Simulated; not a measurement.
The cell below belongs to a search over invented structures; it isn't taken from experiment.

Input and command of a plane-wave DFT calculation:

```yaml
crystal:
  lattice:
    - [-4.2669684, 4.2669684, 3.72399285]
    - [4.2669684, -4.2669684, 3.72399285]
    - [4.2669684, 4.2669684, -3.72399285]
  atoms:
    - { symbol: Rb, position: [0.75, 0.25, 0.5] }
    - { symbol: Rb, position: [0.25, 0.75, 0.5] }
    - { symbol: Er, position: [0.25, 0.25, 0.0] }
    - { symbol: Er, position: [0.75, 0.75, 0.0] }
    - { symbol: Se, position: [0.68000001, 0.18000001, 0.86000001] }
    - { symbol: Se, position: [0.18000001, 0.31999999, 0.5] }
    - { symbol: Se, position: [0.31999999, 0.81999999, 0.13999999] }
    - { symbol: Se, position: [0.81999999, 0.68000001, 0.5] }
basis:
  ecutwfc: 770
kpoints:
  mp_grid: { grid: [2, 2, 2] }
hamiltonian:
  xc: pbe
  pseudopotentials:
    kind: paw
    paw: { Er: "pseudopotentials/pbe/nc/lanthanide_3plus/Er.nc.paw" }
scf:
  occupations: { method: gaussian, width: 0.15 }
  lower_state_search: "off"
output:
  forces: true
  stress: true
  eigenvalues: true
relax:
  adjacent_minimum: "off"
  f_tol: 0.08
  max_steps: 16
  cell: { stress_tol: 0.8 }
```

```bash
dft run input.yaml --threads 1 --pin off --max-ram 2816MiB --backend cpu --events-out ev --progress --plain --runs-dir out
```

Processor: Arm Neoverse V1, 1 thread, on a host shared with other jobs.

Task: How long does it run, and how much memory does it take?

Result: About 100 s, peak memory 0.84 GiB. It solves 63 bands at 4 k points (after reduction by symmetry) with about 10313 plane waves (on the last cell), in 62 SCF iterations over 9 ionic steps.

With its 4f electrons in the core of a norm-conserving potential, the lanthanide is trivalent by construction, without f bands, f moments or other valences.
